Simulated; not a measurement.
## ZrP2O7: Zr-91 NMR of the central transition

Cell: a structure deposited in the COD, ions relaxed with PBE at fixed cell.

Space group Pa-3 (No. 205); a = 8.2450 Å.

| site | Wyckoff | site symmetry | x | y | z |
| --- | --- | --- | --- | --- | --- |
| Zr | 4a | .-3. | 0.0000 | 0.0000 | 0.0000 |
| P | 8c | .3. | 0.3895 | 0.3895 | 0.3895 |
| O13 | 24d | 1 | 0.2183 | 0.4009 | 0.4505 |
| O37 | 4b | .-3. | 0.5000 | 0.5000 | 0.5000 |

One atom of each set is listed.

Computed with an electronic-structure code: DFT, r2SCAN, plane waves and PAW, scalar-relativistic, 500 eV cutoff, Γ-centred 3×3×3 k-points, Fermi–Dirac smearing 0.02 eV.

Zr-91 has I = 5/2 and Q = -176.0 mb (Pyykkö 2018); at 23.5 T its Larmor frequency is ν₀ = 93.4 MHz. Only the quadrupole interaction is simulated: positions count from each site's isotropic chemical shift, and shift anisotropy, dipolar and J coupling are left out.

Task: Simulate the second-order pattern (static powder, Gaussian broadening 10 kHz) of site Zr (6 O at 2.02 Å).

Result: The calculation gives C_Q = 32.4 MHz and η = 0.00, so ν_Q = 4.86 MHz and the centre of gravity lies at -723 ppm (-67.5 kHz).

(offset (kHz), height): (-248.2, 0), (-238.0, 2), (-227.8, 66), (-217.6, 100), (-207.4, 62), (-197.2, 49), (-187.0, 41), (-176.8, 37), (-166.6, 34), (-156.4, 32), (-146.2, 30), (-136.0, 29), (-125.8, 28), (-115.6, 27), (-105.4, 26), (-95.2, 26), (-84.9, 25), (-74.7, 24), (-64.5, 24), (-54.3, 25), (-44.1, 24), (-33.9, 24), (-23.7, 24), (-13.5, 24), (-3.3, 23), (6.9, 19), (17.1, 19), (27.3, 20), (37.5, 21), (47.7, 21), (57.9, 23), (68.1, 24), (78.3, 27), (88.5, 30), (98.7, 34), (108.9, 43), (119.1, 71), (129.3, 47), (139.5, 1), (149.7, 0)

An axis of threefold or higher order runs through Zr, so V_zz lies along it and η is zero.

At this cell the r2SCAN pressure is 8 GPa, so with r2SCAN the cell would grow if it were relaxed. The largest force is 0.6 eV/Å, so the atoms aren't at the calculated equilibrium and relaxing them would move these values. Without spin–orbit coupling (the program notes it for Zr) the gradients can shift by some per cent, and by up to a factor of two, as the program warns. The database positions were far from equilibrium, so the relaxed structure may not be the compound's real one.

Run time: the run behind this (40 atoms in its input) took 1.8 min of wall time on one thread of Arm Neoverse V1. Command: `dft run input.yaml --threads 1 --pin off --max-ram 3072MiB --backend cpu --events-out ev --progress --plain --runs-dir out`. The host was shared with other jobs. The program was a development build.
